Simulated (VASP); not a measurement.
# Se (C2/m) in VASP: a series of runs, part 2 of 2

VASP 6.6.1.

## 5. Single point, PBE (random cell with space group P4_2/mmc (No. 131))

INCAR reads:

```
SYSTEM = Se
PREC = Accurate ; ENCUT = 520
EDIFF = 1E-6 ; ISMEAR = 0
SIGMA = 0.1 ; LREAL = .False.
LASPH = .True. ; NELM = 100
ALGO = Fast ; ISIF = 2
LWAVE = .False. ; LCHARG = .False.
GGA = PE ; NBANDS = 27
```

KPOINTS reads:

```
Automatic mesh
0
Gamma
  6 6 8
  0 0 0
```

POSCAR reads:

```
Se
1.0
    5.7936298980      0.0000000000      0.0000000000
    0.0000000000      5.7936298980      0.0000000000
    0.0000000000      0.0000000000      5.0336703843
Se
6
Direct
    0.0000000000      0.0000000000      0.7500000000
    0.0000000000      0.0000000000      0.2500000000
    0.1947866640      0.5000000000      0.0000000000
    0.5000000000      0.1947866640      0.5000000000
    0.5000000000      0.8052133360      0.5000000000
    0.8052133360      0.5000000000      0.0000000000
```

Launch:

```
cat potpaw_PBE.64/Se/POTCAR > POTCAR
mpirun -np 1 vasp_std > vasp.out
```

Run time: 5.5 min. Hardware: 1 thread of Intel Xeon Platinum 8375C at 2.90GHz (Ice Lake), shared host; peak memory 0.37 GiB.

Results (log left out):

| Quantity | Value |
| --- | --- |
| Free energy | -17.5066 eV |
| Pressure | 0.1 GPa |
| Largest force | 0.038 eV/Å |
| Band gap on the k mesh | none (metal or under the smearing width) |

Forces on the atoms (eV/Å):
```
Se   0.000  0.000  0.000
Se   0.000  0.000  0.000
Se   0.038  0.000  0.000
Se   0.000  0.038  0.000
Se   0.000 -0.038  0.000
Se  -0.038  0.000  0.000
```

Stress tensor (GPa, compression positive):
```
0.08 0.00 0.00
0.00 0.08 0.00
0.00 0.00 0.00
```

Levels at points of the mesh, in eV from the Fermi level:
| k point | band 15 | band 16 | band 17 | band 18 | band 19 | band 20 | band 21 | band 22 |
| --- | --- | --- | --- | --- | --- | --- | --- | --- |
| (0.00, 0.00, 0.00) | -0.96 | -0.96 | -0.61 | -0.61 | 0.54 | 0.54 | 0.59 | 4.33 |
| (0.50, 0.00, 0.00) | -0.91 | -0.74 | -0.32 | -0.31 | -0.09 | 0.30 | 0.66 | 1.45 |
| (0.50, 0.50, 0.00) | -1.97 | -1.82 | -0.01 | -0.01 | 0.74 | 0.74 | 0.74 | 1.16 |
| (0.00, 0.00, 0.50) | -0.65 | -0.65 | -0.64 | -0.64 | -0.37 | -0.37 | 0.71 | 0.71 |
| (0.50, 0.00, 0.50) | -2.00 | -1.09 | -0.73 | -0.40 | 0.12 | 0.64 | 0.70 | 0.99 |
| (0.50, 0.50, 0.50) | -1.05 | -1.05 | -0.91 | -0.91 | -0.60 | -0.60 | 0.31 | 0.31 |

## 6. Single point, PBE

INCAR reads:

```
SYSTEM = Se
ALGO = Fast
EDIFF = 1E-6
ENCUT = 520
GGA = PE
ISIF = 2
ISMEAR = 0
LASPH = .TRUE.
LCHARG = .FALSE.
LREAL = .FALSE.
LWAVE = .FALSE.
NBANDS = 9
NELM = 100
PREC = Accurate
SIGMA = 0.1
```

KPOINTS reads:

```
k-points
0
G
  6 6 6
  0 0 0
```

POSCAR reads:

```
Se
1.0
    3.3469159505      0.0000000000      0.0000000000
   -1.6734579752      2.8985142374      0.0000000000
    0.0000000000      0.0000000000      2.4557844337
Se
1
Direct
    0.0000000000      0.0000000000      0.0000000000
```

Potentials or basis: VASP PAW PBE potentials, release 64 (Se).

Launch:

```
cat potpaw_PBE.64/Se/POTCAR > POTCAR
mpirun -np 1 vasp_std > vasp.out
```

OUTCAR:

```text
SYSTEM = Se
   EDIFF = 1E-6
   ENCUT = 520
   GGA = PE
   ISIF = 2
   ISMEAR = 0
   LASPH = .TRUE.
   LREAL = .FALSE.
   NELM = 100
   PREC = Accurate

 ion  position               nearest neighbor table
   1  0.000  0.000  0.000-

  LATTYP: Found a hexagonal cell.
 ALAT       =     3.3469159505
 C/A-ratio  =     0.7337454749

  Lattice vectors:

 A1 = (   3.3469159505,   0.0000000000,   0.0000000000)
[... 470 lines left out ...]
      8      16.8551      0.00000
      9      22.0657      0.00000

 [... further k-points ...]

------------------------ aborting loop because EDIFF is reached ----------------------------------------

  FORCE on cell =-STRESS in cart. coord.  units (eV):
  Direction    XX          YY          ZZ          XY          YZ          ZX
  --------------------------------------------------------------------------------------
  -------------------------------------------------------------------------------------
  Total        0.0154406      0.0154406      0.0525604      0.0000000      0.0000000      0.0000000
  in kB        1.0383997      1.0383997      3.5347502      0.0000000      0.0000000      0.0000000
  external PRESSURE =       1.8705165 kB  Pullay stress =       0.0000000 kB

 VOLUME and BASIS-vectors are now :
 -----------------------------------------------------------------------------
  energy-cutoff  :      520.00
  volume of cell :       23.82
      direct lattice vectors                 reciprocal lattice vectors
     3.346915951  0.000000000  0.000000000     0.298782525  0.172502171  0.000000000
    -1.673457975  2.898514237  0.000000000     0.000000000  0.345004343  0.000000000
     0.000000000  0.000000000  2.455784434     0.000000000  0.000000000  0.407201864

 POSITION                                       TOTAL-FORCE (eV/Angst)
 -----------------------------------------------------------------------------------
      0.00000      0.00000      0.00000         0.000000      0.000000      0.000000
 -----------------------------------------------------------------------------------
    total drift:                                0.000000     -0.000000      0.000000

  FREE ENERGIE OF THE ION-ELECTRON SYSTEM (eV)
  ---------------------------------------------------
  free  energy   TOTEN  =        -3.2171049309 eV

  energy  without entropy=       -3.2129963516  energy(sigma->0) =       -3.21505064
```

OSZICAR:

```text
N       E                     dE             d eps       ncg     rms          rms(c)
DAV:   1     0.105127354705E+02    0.10513E+02   -0.28271E+03   504   0.571E+02
DAV:   2    -0.291505984205E+01   -0.13428E+02   -0.13058E+02   682   0.762E+01
DAV:   3    -0.321950255840E+01   -0.30444E+00   -0.29609E+00   598   0.111E+01
DAV:   4    -0.322012926471E+01   -0.62671E-03   -0.62668E-03   687   0.610E-01
DAV:   5    -0.322012991084E+01   -0.64614E-06   -0.64601E-06   619   0.147E-02    0.327E+00
RMM:   6    -0.321735289239E+01    0.27770E-02   -0.24040E-03   513   0.287E-01    0.195E+00
RMM:   7    -0.321709452420E+01    0.25837E-03   -0.50161E-03   541   0.441E-01    0.594E-02
RMM:   8    -0.321710260455E+01   -0.80803E-05   -0.27328E-04   573   0.137E-01    0.804E-03
RMM:   9    -0.321710507819E+01   -0.24736E-05   -0.21563E-05   591   0.428E-02    0.810E-03
RMM:  10    -0.321710493089E+01    0.14730E-06   -0.24302E-06   539   0.137E-02
   1 F= -.32171049E+01 E0= -.32150506E+01  d E =-.410858E-02
```

stdout:

```text
POSCAR found type information on POSCAR Se
 POSCAR found :  1 types and       1 ions
 scaLAPACK will be used
 LDA part: xc-table for (Slater+PW92), standard interpolation
 POSCAR, INCAR and KPOINTS ok, starting setup
 FFT: planning ... GRIDC
 FFT: planning ... GRID_SOFT
 FFT: planning ... GRID
 WAVECAR not read
 entering main loop
```

Wall time 4 s (1 thread of Intel Xeon Platinum 8488C (Sapphire Rapids), shared host); peak memory 0.13 GiB.

Results:

```yaml
Free_energy: -3.2171 eV
Pressure: 0.2 GPa
Band_gap_on_the_k_mesh: none (metal or under the smearing width)
```

Caveat: the k mesh is coarse (spacing up to 0.43 Å⁻¹), so the values aren't converged.

## 7. The runs side by side

```tsv
cell	k mesh	smearing	further INCAR settings	mesh quality	gap on the mesh (eV)	pressure (GPa)	largest force (eV/Å)
C2/m, 39.53 Å³/atom	4 × 4 × 6	gaussian 0.02 eV	ALGO = Fast; EDIFF = 1e-06; NBANDS = 34	not flagged	1.23	0.1	0.06
random cell without symmetry	6 × 6 × 6	gaussian 0.02 eV	ALGO = Fast; EDIFF = 1e-06; NBANDS = 16	not flagged	1.01	0.1	0.03
R-3, 27.51 Å³/atom	6 × 6 × 6	gaussian 0.1 eV	ALGO = Fast; EDIFF = 1e-06; NBANDS = 27	not flagged	1.19	2.8	0.51
random cell with space group P4_2/mmc (No. 131)	6 × 6 × 8	gaussian 0.1 eV	ALGO = Fast; EDIFF = 1e-06; NBANDS = 27	not flagged	none	0.1	0.04
P6/mmm, 23.82 Å³/atom	6 × 6 × 6	gaussian 0.1 eV	ALGO = Fast; EDIFF = 1e-06; NBANDS = 9	coarse	none	0.2	-
```

Alike in all rows: task single point; level PBE; potentials or basis VASP PAW PBE potentials, release 64 (Se); no spin polarisation; cutoff (eV) 520.

Caveats: some runs use coarse meshes; this functional lacks dispersion, which binds the layers, so the pressure and a relaxed spacing across them are unreliable (some runs).

Total energies depend on the potentials used, so only differences within one code and one set of settings carry meaning.
